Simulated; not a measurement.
The calculation used an electronic-structure code, DFT PBE, scalar-relativistic, plane waves, PAW. All cells share a 420 eV cutoff and Γ-centred k meshes spaced about 0.3 Å⁻¹ or finer (0.25 for metals, 2π included). These runs have no spin polarisation.

A search over trial structures of TiGa₆ gave this relaxed cell.

```
Ti Ga
1.0
     5.60153    0.00000    0.00000
     0.00000    5.60153    0.00000
     0.00000    0.00000    3.94040
Ti Ga
1 6
Direct
  0.00000 0.00000 0.50000
  0.74242 0.74242 0.00000
  0.25758 0.25758 0.00000
  0.25758 0.74242 0.00000
  0.74242 0.25758 0.00000
  0.00000 0.50000 0.50000
  0.50000 0.00000 0.50000
```

**Question.** Is this structure dynamically stable?

**Answer.** As far as tested, yes. The phonons on a 1×1×2 q mesh of the computed 7-atom cell show no imaginary mode. (Phonon run: 6×6×8 k mesh, Gaussian smearing of 0.10 eV.) After random moves of the atoms it relaxes back. The optical modes at Γ run from 69 to 230 cm⁻¹, and the highest mode on the mesh lies at 252 cm⁻¹. Ti has 12 Ga at 2.80–2.84 Å; around Ga on a site of symmetry m2m lie 8 Ga at 2.72–2.89 Å and 2 Ti at 2.84 Å; around Ga on a site of symmetry mmm lie 8 Ga at 2.79 Å and 2 Ti at 2.80 Å.

Phonons of metals hang on the k mesh and the smearing.

Wall time of the runs, where recorded: PBE cell relaxation (7 atoms), 91 s on one thread; PBE phonon run, 5.6 min on 3 threads. They ran on Intel Xeon at 2.7 GHz. Each time covers all that its run computed. The hosts were shared, so the times are rough. The program was a development build.
